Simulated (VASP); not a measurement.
# TiO (P-6m2) in VASP: a series of runs

One crystal, TiO, is run at these levels: PBEsol; tasks: single point.

Everything below comes from runs of VASP 6.6.1. Logs are shortened: lines on timing, memory, paths and dates and some standing lists are left out, and cuts for length are marked.

## (1) The structure

The structure is hexagonal, space group P-6m2 (No. 187). The conventional cell has a = 3.009 Å, b = 3.009 Å, c = 2.937 Å, α = 90.00°, β = 90.00°, γ = 120.00°. Ti (site symmetry -6m2) has 6 O at 2.27 Å as nearest neighbours. O (site symmetry -6m2) has 6 Ti at 2.27 Å as nearest neighbours.

The cell comes from a database or a generator and needn't be the stable form of this composition.

## (2) Single point, PBEsol, collinear spin, ferromagnetic start

The input, INCAR:

```
SYSTEM = TiO
  ALGO = Normal
  EDIFF = 1E-6
  ENCUT = 520
  GGA = PS
  ISIF = 2
  ISMEAR = 0
  ISPIN = 2
  LASPH = .TRUE.
  LCHARG = .FALSE.
  LMAXMIX = 4
  LORBIT = 11
  LREAL = .FALSE.
  LWAVE = .FALSE.
  MAGMOM = 1 0
  NBANDS = 20
  NELM = 60
  PREC = Accurate
  SIGMA = 0.05
```

The input, KPOINTS:

```
k-points
0
G
  7 7 6
  0 0 0
```

The input, POSCAR:

```
TiO
1.0
    3.0094341500      0.0000000000      0.0000000000
   -1.5047170800      2.6062464300      0.0000000000
    0.0000000000      0.0000000000      2.9370586300
Ti O
1 1
Direct
    0.0000000000      0.0000000000      0.0000000000
    0.6666666667      0.3333333333      0.5000000000
```

Potentials or basis: VASP PAW PBE potentials, release 64 (Ti_sv, O).

Run with:

```console
$ cat potpaw_PBE.64/Ti_sv/POTCAR potpaw_PBE.64/O/POTCAR > POTCAR
$ mpirun -np 1 vasp_std > vasp.out
```

OUTCAR:

```text
SYSTEM = TiO
   EDIFF = 1E-6
   ENCUT = 520
   GGA = PS
   ISIF = 2
   ISMEAR = 0
   ISPIN = 2
   LASPH = .TRUE.
   LORBIT = 11
   LREAL = .FALSE.
   NELM = 60
   PREC = Accurate

 ion  position               nearest neighbor table
   1  0.000  0.000  0.000-   2 2.27   2 2.27   2 2.27   2 2.27   2 2.27   2 2.27
   2  0.667  0.333  0.500-   1 2.27   1 2.27   1 2.27   1 2.27   1 2.27   1 2.27

  LATTYP: Found a hexagonal cell.
 ALAT       =     3.0094341500
 C/A-ratio  =     0.9759504557

  Lattice vectors:

 A1 = (   3.0094341500,   0.0000000000,   0.0000000000)
 A2 = (  -1.5047170800,   2.6062464300,   0.0000000000)
 A3 = (   0.0000000000,   0.0000000000,   2.9370586300)

Analysis of symmetry for initial positions (statically):
=====================================================================
 Subroutine PRICEL returns:
 Original cell was already a primitive cell.

 Routine SETGRP: Setting up the symmetry group for a
 hexagonal supercell.

 Subroutine GETGRP returns: Found 12 space group operations
 (whereof 12 operations were pure point group operations)
 out of a pool of 24 trial point group operations.

The static configuration has the point symmetry D_3h.

Analysis of symmetry for dynamics (positions and initial velocities):
=====================================================================
 Subroutine PRICEL returns:
 Original cell was already a primitive cell.

 Routine SETGRP: Setting up the symmetry group for a
 hexagonal supercell.

 Subroutine GETGRP returns: Found 12 space group operations
 (whereof 12 operations were pure point group operations)
 out of a pool of 24 trial point group operations.

The dynamic configuration has the point symmetry D_3h.

Analysis of structural, dynamic, and magnetic symmetry:
=====================================================================
 Subroutine PRICEL returns:
 Original cell was already a primitive cell.

 Routine SETGRP: Setting up the symmetry group for a
 hexagonal supercell.

 Subroutine GETGRP returns: Found 12 space group operations
 (whereof 12 operations were pure point group operations)
 out of a pool of 24 trial point group operations.

The overall configuration has the point symmetry D_3h.

 Subroutine INISYM returns: Found 12 space group operations
 (whereof 12 operations are pure point group operations),
 and found     1 'primitive' translations

----------------------------------------------------------------------------------------

                                     Primitive cell

  volume of cell :      23.0363

  direct lattice vectors                    reciprocal lattice vectors
     3.009434150  0.000000000  0.000000000     0.332288381  0.191846786  0.000000000
    -1.504717080  2.606246430  0.000000000     0.000000000  0.383693571  0.000000000
     0.000000000  0.000000000  2.937058630     0.000000000  0.000000000  0.340476690

  length of vectors
     3.009434150  3.009434157  2.937058630     0.383693572  0.383693571  0.340476690

  position of ions in fractional coordinates (direct lattice)
     0.000000000  0.000000000  0.000000000
     0.666666667  0.333333333  0.500000000

  ion indices of the primitive-cell ions
   primitive index   ion index
                 1           1
                 2           2

----------------------------------------------------------------------------------------

 KPOINTS: k-points

Automatic generation of k-mesh.
 Grid dimensions read from file:
 generate k-points for:    7    7    6

 Generating k-lattice:

  Cartesian coordinates                     Fractional coordinates (reciprocal lattice)
     0.047469769  0.027406684  0.000000000     0.142857143  0.000000000  0.000000000
     0.000000000  0.054813367  0.000000000     0.000000000  0.142857143  0.000000000
     0.000000000  0.000000000  0.056746115     0.000000000  0.000000000  0.166666667

  Length of vectors
     0.054813367  0.054813367  0.056746115

  Shift w.r.t. Gamma in fractional coordinates (k-lattice)
     0.000000000  0.000000000  0.000000000

 Subroutine IBZKPT returns following result:
 ===========================================

 Found     32 irreducible k-points:

 Following reciprocal coordinates:
            Coordinates               Weight
  0.000000  0.000000  0.000000      1.000000
  0.142857  0.000000  0.000000      6.000000
  0.285714  0.000000  0.000000      6.000000
  0.428571  0.000000  0.000000      6.000000
  0.142857  0.142857  0.000000      6.000000
  0.285714  0.142857  0.000000     12.000000
[... 16 lines left out ...]
  0.428571  0.142857  0.333333     12.000000
  0.285714  0.285714  0.333333     12.000000
 [... further k-points ...]
   k-points           NKPTS =     32   k-points in BZ     NKDIM =     32   number of bands    NBANDS=     20
   number of dos      NEDOS =    301   number of ions     NIONS =      2
   total plane-waves  NPLWV =  13824
   dimension x,y,z NGX =    24 NGY =   24 NGZ =   24
[... 27 lines left out ...]
   EMIN   =  10.00;   EMAX   =-10.00  energy-range for DOS
   EFERMI =   0.00;   METHOD = LEGACY
   ISMEAR =     0;   SIGMA  =   0.05  broadening in eV -4-tet -1-fermi 0-gaus
   EFERMI_NEDOS =   21; number of points for ismear=-14 and -15
   IALGO  =     38    algorithm
   IMIX   =      4    mixing-type and parameters
     AMIX     =   0.40;   BMIX     =  1.00
     AMIX_MAG =   1.60;   BMIX_MAG =  1.00
  volume/ion in A,a.u.               =      11.52        77.73
  Fermi-wavevector in a.u.,A,eV,Ry     =   1.507861  2.849444 30.934822  2.273645
  Thomas-Fermi vector in A             =   2.618391
   LORBIT       =     11    0 simple, 1 ext, 2 COOP (PROOUT), +10 PAW based schemes
   GGA     = PS    functional components
   LHFCALC =     F    Hartree Fock is set to
   AEXX    =    0.0000 exact exchange contribution
   IVDW    =     0    specifies the selected vdW correction
   LEPSILON=     F    determine dielectric tensor
   LRPA    =     F    only Hartree local field effects (RPA)
 spin polarized calculation
 Gauss-broadening in eV      SIGMA  =   0.05
  energy-cutoff  :      520.00
  volume of cell :       23.04
 maximum number of plane-waves:       634
 NGX is ok and might be reduce to    24

 number of electron      18.0000003 magnetization       0.0000427

 number of electron      18.0000003 magnetization      -0.0000011

 Free energy of the ion-electron system (eV)
  ---------------------------------------------------
  ext. energy  EPLUGINS =         0.00000000
  ---------------------------------------------------
  free energy    TOTEN  =       -18.26195870 eV

  energy without entropy =      -18.26156983  energy(sigma->0) =      -18.26176426

 E-fermi :   9.0632     XC(G=0): -12.1261

 val. band max:        9.0571234339   @ k =   0.0000   0.0000   0.3333
 cond. band min:       9.1242781880   @ k =   0.0000   0.0000   0.3333
 fundamental gap:      0.0671547541
 Fermi energy:         9.0632131050

 spin component 1

 k-point     1 :       0.0000    0.0000    0.0000
  band No.  band energies     occupation
      1     -48.7195      1.00000
      2     -25.0433      1.00000
      3     -24.7954      1.00000
      4     -24.7954      1.00000
      5     -11.6746      1.00000
      6       3.9408      1.00000
[... 12 lines left out ...]
     19      27.9727      0.00000
     20      33.7411      0.00000
[... 507 lines left out ...]
 k-point    24 :       0.2857    0.2857    0.3333
  band No.  band energies     occupation
      1     -48.6277      1.00000
      2     -25.2379      1.00000
      3     -25.0876      1.00000
      4     -24.9799      1.00000
      5     -10.7278      1.00000
      6       1.8518      1.00000
[... 12 lines left out ...]
     19      30.0835      0.00000
     20      34.5160      0.00000

 [... further k-points ...]

 spin component 2

 k-point     1 :       0.0000    0.0000    0.0000
  band No.  band energies     occupation
      1     -48.7195      1.00000
      2     -25.0433      1.00000
      3     -24.7954      1.00000
      4     -24.7954      1.00000
      5     -11.6746      1.00000
      6       3.9408      1.00000
[... 12 lines left out ...]
     19      27.9727      0.00000
     20      33.7411      0.00000
[... 507 lines left out ...]
 k-point    24 :       0.2857    0.2857    0.3333
  band No.  band energies     occupation
      1     -48.6276      1.00000
      2     -25.2379      1.00000
      3     -25.0876      1.00000
      4     -24.9799      1.00000
      5     -10.7278      1.00000
      6       1.8518      1.00000
[... 12 lines left out ...]
     19      30.0835      0.00000
     20      34.5160      0.00000

 [... further k-points ...]
[... 5 lines left out ...]
  --------------------------------------------------------------------------------------
  -------------------------------------------------------------------------------------
  Total       -4.8911183     -4.8911183     -4.3503459      0.0000000      0.0000000      0.0000000
  in kB     -340.1776782   -340.1776795   -302.5669129      0.0000007      0.0000000      0.0000000
  external PRESSURE =    -327.6407569 kB  Pullay stress =       0.0000000 kB

 VOLUME and BASIS-vectors are now :
 -----------------------------------------------------------------------------
  energy-cutoff  :      520.00
  volume of cell :       23.04
      direct lattice vectors                 reciprocal lattice vectors
     3.009434150  0.000000000  0.000000000     0.332288381  0.191846786  0.000000000
    -1.504717080  2.606246430  0.000000000     0.000000000  0.383693571  0.000000000
     0.000000000  0.000000000  2.937058630     0.000000000  0.000000000  0.340476690

 POSITION                                       TOTAL-FORCE (eV/Angst)
 -----------------------------------------------------------------------------------
      0.00000      0.00000      0.00000         0.000000     -0.000000      0.000000
      1.50472      0.86875      1.46853        -0.000000      0.000000      0.000000
 -----------------------------------------------------------------------------------
    total drift:                                0.000000     -0.000000      0.000000

  FREE ENERGIE OF THE ION-ELECTRON SYSTEM (eV)
  ---------------------------------------------------
  free  energy   TOTEN  =       -18.2619586997 eV

  energy  without entropy=      -18.2615698259  energy(sigma->0) =      -18.26176426

 total charge

# of ion       s       p       d       tot
------------------------------------------
    1        2.135   6.109   1.902  10.146
    2        1.543   3.386   0.000   4.929
--------------------------------------------------
tot          3.678   9.495   1.902  15.075

 magnetization (x)

# of ion       s       p       d       tot
------------------------------------------
    1        0.000  -0.000  -0.000  -0.000
    2        0.000  -0.000   0.000  -0.000
--------------------------------------------------
tot          0.000  -0.000  -0.000  -0.000
```

Wall time 11 s (1 thread of Intel Xeon 6975P-C (Granite Rapids), shared host); peak memory 0.16 GiB.

Results:

* Free energy: -18.2620 eV
* Pressure: -32.8 GPa
* Band gap on the k mesh: none (metal or under the smearing width)
* Net moment: 0.00 μB per cell
* Valence electrons inside the program's atomic spheres: Ti 10.15; O 4.93

Stress tensor (GPa, compression positive):
```
-34.02   0.00   0.00
  0.00 -34.02   0.00
  0.00   0.00 -30.26
```

Levels at points of the mesh, in eV from the Fermi level:
Spin up:
| k point | band 6 | band 7 | band 8 | band 9 | band 10 | band 11 | band 12 | band 13 |
| --- | --- | --- | --- | --- | --- | --- | --- | --- |
| (0.00, 0.00, 0.00) | -5.12 | -5.12 | -4.82 | -2.48 | 0.29 | 1.26 | 1.26 | 1.56 |
| (0.00, 0.00, 0.50) | -8.35 | -4.80 | -4.80 | -0.04 | -0.04 | 0.69 | 1.36 | 1.36 |
Spin down:
| k point | band 5 | band 6 | band 7 | band 8 | band 9 | band 10 | band 11 | band 12 | band 13 | band 14 |
| --- | --- | --- | --- | --- | --- | --- | --- | --- | --- | --- |
| (0.00, 0.00, 0.00) | -20.74 | -5.12 | -5.12 | -4.82 | -2.48 | 0.29 | 1.26 | 1.26 | 1.56 | 1.56 |
| (0.00, 0.00, 0.50) | -19.90 | -8.35 | -4.80 | -4.80 | -0.04 | -0.04 | 0.69 | 1.36 | 1.36 | 5.28 |

Caveat: the pressure on the cell as given is tens of GPa; the PAW data sets were made with another functional, which shifts forces and pressure a little; semilocal functionals often make such compounds metallic where correlation or magnetic order opens a gap, which also shifts bond lengths.

## (3) Single point, PBEsol, collinear spin, antiferromagnetic start

This run uses another cell than the first one: it holds 4 atoms, not 2.

The input, INCAR:

```
PREC = Accurate
ENCUT = 520
EDIFF = 1E-7
ISMEAR = 0
SIGMA = 0.05
LREAL = False
LASPH = True
NELM = 60
ALGO = Normal
ISIF = 2
LWAVE = False
LCHARG = False
ISPIN = 2
MAGMOM = 1 -1 0 0
LORBIT = 11
LMAXMIX = 4
GGA = PS
```

The input, KPOINTS:

```
regular mesh
0
Gamma
  7 7 3
```

The input, POSCAR:

```
TiO
1.0
    3.0094341500      0.0000000000      0.0000000000
   -1.5047170800      2.6062464300      0.0000000000
    0.0000000000      0.0000000000      5.8741172600
Ti O
2 2
Direct
    0.0000000000      0.0000000000      0.0000000000
    0.0000000000      0.0000000000      0.5000000000
    0.6666666667      0.3333333333      0.2500000000
    0.6666666667      0.3333333333      0.7500000000
```

Potentials or basis: VASP PAW PBE potentials, release 64 (Ti_sv, O).

Run with:

```console
$ cat potpaw_PBE.64/Ti_sv/POTCAR potpaw_PBE.64/O/POTCAR > POTCAR
$ mpirun -np 1 vasp_std > vasp.out
```

Wall time 20 s (1 thread of Intel Xeon 6975P-C (Granite Rapids), shared host); peak memory 0.19 GiB.

Results (log left out):

* Free energy: -36.5239 eV
* Pressure: -32.7 GPa
* Band gap on the k mesh: none (metal or under the smearing width)
* Net moment: 0.00 μB per cell
* Valence electrons inside the program's atomic spheres: Ti 10.15; O 4.93

Stress tensor (GPa, compression positive):
```
-34.00   0.00   0.00
  0.00 -34.00   0.00
  0.00   0.00 -30.24
```

Levels at points of the mesh, in eV from the Fermi level:
Spin up:
```csv
k point,band 15,band 16,band 17,band 18,band 19,band 20,band 21,band 22
"(0.00, 0.00, 0.00)",-4.80,-4.80,-2.48,-0.04,-0.04,0.29,0.69,1.26
```
Spin down:
| k point | band 14 | band 15 | band 16 | band 17 | band 18 | band 19 | band 20 | band 21 | band 22 |
| --- | --- | --- | --- | --- | --- | --- | --- | --- | --- |
| (0.00, 0.00, 0.00) | -4.82 | -4.80 | -4.80 | -2.48 | -0.04 | -0.04 | 0.29 | 0.69 | 1.26 |

Caveat: the pressure on the cell as given is tens of GPa; the PAW data sets were made with another functional, which shifts forces and pressure a little; semilocal functionals often make such compounds metallic where correlation or magnetic order opens a gap, which also shifts bond lengths.

## (4) Single point, PBEsol, collinear spin, zero start

The input, INCAR:

```
SYSTEM = TiO
  PREC = Accurate
  ENCUT = 520
  EDIFF = 1E-6
  ISMEAR = 0
  SIGMA = 0.05
  LREAL = .FALSE.
  LASPH = .TRUE.
  NELM = 60
  ALGO = Normal
  ISIF = 2
  LWAVE = .FALSE.
  LCHARG = .FALSE.
  ISPIN = 2
  MAGMOM = 0 0
  LORBIT = 11
  LMAXMIX = 4
  GGA = PS
```

The input, KPOINTS:

```
regular mesh
0
G
  7 7 6
  0 0 0
```

The input, POSCAR:

```
TiO
1.0
    3.0094341500      0.0000000000      0.0000000000
   -1.5047170800      2.6062464300      0.0000000000
    0.0000000000      0.0000000000      2.9370586300
Ti O
1 1
Direct
    0.0000000000      0.0000000000      0.0000000000
    0.6666666667      0.3333333333      0.5000000000
```

Run with:

```console
$ cat potpaw_PBE.64/Ti_sv/POTCAR potpaw_PBE.64/O/POTCAR > POTCAR
$ mpirun -np 1 vasp_std > vasp.out
```

Run time: 8 s. Hardware: 1 thread of Intel Xeon 6975P-C (Granite Rapids), shared host; peak memory 0.15 GiB.

It converged, with:

```
Free energy                                           : -18.2620 eV
Pressure                                              : -32.7 GPa
Band gap on the k mesh                                : none (metal or under the smearing width)
Net moment                                            : 0.00 μB per cell
Valence electrons inside the program's atomic spheres : Ti 10.15; O 4.93
```

Stress tensor (GPa, compression positive):
```
-33.97   0.00   0.00
  0.00 -33.97   0.00
  0.00   0.00 -30.21
```

Levels at points of the mesh, in eV from the Fermi level:
Spin up:
```tsv
k point	band 7	band 8	band 9	band 10	band 11	band 12
(0.00, 0.00, 0.00)	-5.12	-4.82	-2.48	0.29	1.26	1.26
(0.00, 0.00, 0.50)	-4.80	-4.80	-0.04	-0.04	0.69	1.36
```
Spin down:
```tsv
k point	band 5	band 6	band 7	band 8	band 9	band 10	band 11	band 12	band 13
(0.00, 0.00, 0.00)	-20.74	-5.12	-5.12	-4.82	-2.48	0.29	1.26	1.26	1.56
(0.00, 0.00, 0.50)	-19.90	-8.35	-4.80	-4.80	-0.04	-0.04	0.69	1.36	1.36
```

Caveat: the pressure on the cell as given is tens of GPa; the PAW data sets were made with another functional, which shifts forces and pressure a little; semilocal functionals often make such compounds metallic where correlation or magnetic order opens a gap, which also shifts bond lengths.

## (5) Single point, PBEsol, collinear spin, random start

The input, INCAR:

```
SYSTEM = TiO
  PREC = Accurate
  ENCUT = 520
  EDIFF = 1E-6
  ISMEAR = 0
  SIGMA = 0.05
  LREAL = .False.
  LASPH = .True.
  NELM = 100
  ALGO = Normal
  ISIF = 2
  LWAVE = .False.
  LCHARG = .False.
  ISPIN = 2
  MAGMOM = -1.04 0
  LORBIT = 11
  LMAXMIX = 4
  GGA = PS
  NBANDS = 20
```

The input, KPOINTS:

```
regular mesh
0
Gamma
  7 7 6
  0 0 0
```

POSCAR is that of step 4.

Run with:

```console
$ cat potpaw_PBE.64/Ti_sv/POTCAR potpaw_PBE.64/O/POTCAR > POTCAR
$ mpirun -np 1 vasp_std > vasp.out
```

Run time: 13 s. Hardware: 1 thread of Intel Xeon 6975P-C (Granite Rapids), shared host; peak memory 0.16 GiB.

The run converged. Its results:

| Property | Result |
| --- | --- |
| Free energy | -18.2620 eV |
| Pressure | -32.8 GPa |
| Band gap on the k mesh | none (metal or under the smearing width) |
| Net moment | 0.00 μB per cell |
| Valence electrons inside the program's atomic spheres | Ti 10.15; O 4.93 |

Stress tensor (GPa, compression positive):
```
-34.02   0.00   0.00
  0.00 -34.02   0.00
  0.00   0.00 -30.26
```

Levels at points of the mesh, in eV from the Fermi level:
Spin up:
```
           k point  band 7  band 8  band 9  band 10  band 11  band 12
(0.00, 0.00, 0.00)   -5.12   -4.82   -2.48     0.29     1.26     1.26
(0.00, 0.00, 0.50)   -4.80   -4.80   -0.04    -0.04     0.69     1.36
```
Spin down:
```
           k point  band 6  band 7  band 8  band 9  band 10  band 11  band 12  band 13
(0.00, 0.00, 0.00)   -5.12   -5.12   -4.82   -2.48     0.29     1.26     1.26     1.56
(0.00, 0.00, 0.50)   -8.35   -4.80   -4.80   -0.04    -0.04     0.69     1.36     1.36
```

Caveat: the pressure on the cell as given is tens of GPa; the PAW data sets were made with another functional, which shifts forces and pressure a little; semilocal functionals often make such compounds metallic where correlation or magnetic order opens a gap, which also shifts bond lengths.

## (6) The runs side by side

```csv
spin,k mesh,supercell matrix,gap on the mesh (eV),pressure (GPa),moment (μB)
"collinear, ferromagnetic start",7 × 7 × 6,-,none,-32.8,0.00
"collinear, antiferromagnetic start",7 × 7 × 3,"[1, 0, 0, 0, 1, 0, 0, 0, 2]",none,-32.7,0.00
"collinear, zero start",7 × 7 × 6,-,none,-32.7,0.00
"collinear, random start",7 × 7 × 6,-,none,-32.8,0.00
```

Alike in all rows: task single point; level PBEsol; potentials or basis VASP PAW PBE potentials, release 64 (Ti_sv, O); cell as given; cutoff (eV) 520; smearing gaussian 0.05 eV.

Every run on the cell as given and a fine mesh finds a metal.

Caveats: the pressure on the cell as given is tens of GPa; the PAW data sets were made with another functional, which shifts forces and pressure a little; semilocal functionals often make such compounds metallic where correlation or magnetic order opens a gap, which also shifts bond lengths.

Total energies depend on the potentials used, so only differences within one code and one set of settings carry meaning.
